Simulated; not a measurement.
## LaSi2Ni2: Yb on a Ni site

Computed with a plane-wave PAW code (scalar-relativistic, PAW set soft_2): r2SCAN, collinear spin, 500 eV cutoff, k-mesh 4×4×2 shifted by half a step.

The relaxed host crystal (no gap at this level of theory):

```
La Ni Si
1.0
    -2.04965    2.04965    4.84253
     2.04965   -2.04965    4.84253
     2.04965    2.04965   -4.84253
La Ni Si
1 2 2
Direct
  0.00000 0.00000 0.00000
  0.75000 0.25000 0.50000
  0.25000 0.75000 0.50000
  0.36477 0.36477 0.00000
  0.63523 0.63523 0.00000
```

Supercell of 20 atoms, rows of the matrix [[-1,1,0],[-1,-1,-2],[-1,-1,0]] times the cell vectors; Yb on a Ni site at (0.750, 0.250, 0.500) in fractions of the cell above. Atoms are relaxed at the host's cell. The cell loses 1 of its 8 Ni, so this is a heavily doped crystal.

Distances from the Yb atom (Å), by shell of the perfect crystal:

```
shell  perfect crystal  relaxed, charge 0
 4 Si             2.33               2.62
```

```
charge  moment of the cell (μB)  moment on Yb (μB)  4f electrons on Yb  gap of the cell on the mesh (eV)
     0                     0.00               0.00                13.7                              0.00
```

The moment on Yb matches Yb2+ (4f14) at charge 0.

Formation energy of the neutral defect: 2.26 eV, taking atoms from and to the elements' standard states (no corrections for gases), so it belongs to those chemical potentials alone.

Relaxed cell at charge 0:

```
LaSi2Ni2 Yb_Ni charge 0
1.0
     4.0993   -4.0993    0.0000
    -4.0993   -4.0993    0.0000
     0.0000    0.0000   -9.6851
La Yb Ni Si
4 1 7 8
Direct
  0.9975 0.0025 0.9920
  0.5025 0.0025 0.5080
  0.5025 0.4975 0.9920
  0.9975 0.4975 0.5080
  0.7500 0.2500 0.2500
  0.2500 0.2500 0.7500
  0.2500 0.7500 0.2500
  0.7500 0.7500 0.7500
  0.2500 0.2500 0.2500
  0.7500 0.2500 0.7500
  0.7500 0.7500 0.2500
  0.2500 0.7500 0.7500
  0.0275 0.5275 0.1161
  0.4978 0.5022 0.6368
  0.4725 0.9725 0.1161
  0.0022 0.9978 0.6368
  0.0022 0.5022 0.8632
  0.4725 0.5275 0.3839
  0.4978 0.9978 0.8632
  0.0275 0.9725 0.3839
```

Caveats: 4f shell without a U, which puts 4f levels too near the Fermi level; a moment set at the start was lost; open f or d shells may hold a state above the lowest; small supercell, so energies and levels can be off by tenths of an eV; the atoms kept the symmetry of the start, so a distorted state could lie lower.

Wall time of the runs, where recorded: r2SCAN single point (20 atoms), 3 s; r2SCAN cell relaxation (2 runs, 5 atoms), 14 to 46 s each; r2SCAN relaxation (20 atoms), 1.9 min. They ran on 8 threads of Intel Xeon Platinum 8488C (Sapphire Rapids). Launch command: `dft run input.yaml --threads 8 --pin off --max-ram 14336MiB --backend cpu --events-out ev --progress --plain --runs-dir out`. This isn't a like-for-like benchmark. The machines were shared, so the times are rough. The program was a development build.
